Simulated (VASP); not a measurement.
## SnS: elastic constants with LDA

The system is SnS.

```
CELL_PARAMETERS angstrom
0.00000 2.84000 2.84000
2.84000 0.00000 2.84000
2.84000 2.84000 0.00000
ATOMIC_POSITIONS crystal
Sn 0.00000 0.00000 0.00000
S 0.50000 0.50000 0.50000
```

Measurements of this composition are mostly on another form, of space group No. 62.

* Program: VASP 6.6.1
* Task: elastic constants
* Functional: LDA
* Potentials or basis: VASP PAW LDA potentials, release 64 (Sn_d, S)
* Cutoff: 600 eV
* k mesh: 8 × 8 × 8
* Occupations: gaussian, width 0.01 eV
* Spin: no spin polarisation
* Dipole correction: no
* Ions in elastic constants: relaxed
* Further INCAR settings: ALGO = Fast; EDIFF = 1e-08; NBANDS = 17; IBRION = 6; POTIM = 0.015; NSW = 1; ISIF = 3

```json
{
  "Elastic constants C11, C12, C44": "172, 16, 20 GPa",
  "Voigt bulk modulus": "68 GPa",
  "Highest phonon frequency at Γ, LO-TO splitting left out": "70 cm⁻¹"
}
```

Phonon frequencies in cm⁻¹ (negative: imaginary):
| q point | frequencies |
| --- | --- |
| (0.000, 0.000, 0.000) | -1 -1 -1 70 70 70 |

Elastic tensor in Voigt notation (GPa, in the Cartesian axes of the cell as first typed):
```
172  16  16   0   0   0
 16 172  16   0   0   0
 16  16 172   0   0   0
  0   0   0  20   0   0
  0   0   0   0  20   0
  0   0   0   0   0  20
```

Clamped-ion elastic tensor (GPa):
```
172  16  16   0   0   0
 16 172  16   0   0   0
 16  16 172   0   0   0
  0   0   0  20   0   0
  0   0   0   0  20   0
  0   0   0   0   0  20
```

On the elastic constants: the cell is under a pressure of 0.42 GPa, the mean of the first three numbers on the first "in kB" line of OUTCAR. VASP's IBRION = 6 tables leave the pressure out of the nine constants of the upper-left block (C11, C12, …, C33). This is a convention, and it matters only for a stressed cell: the moduli and the test of stability need the slopes of stress against strain, which include it. So 0.42 GPa was added to those nine, and the others, such as C44, are unchanged. That makes C11 172 GPa in place of 171, and the Voigt bulk modulus 68 GPa in place of 67.

Wall time 5.9 min on 1 thread of Intel(R) Xeon(R) 6975P-C (Granite Rapids) (shared host), peak memory 0.39 GiB.
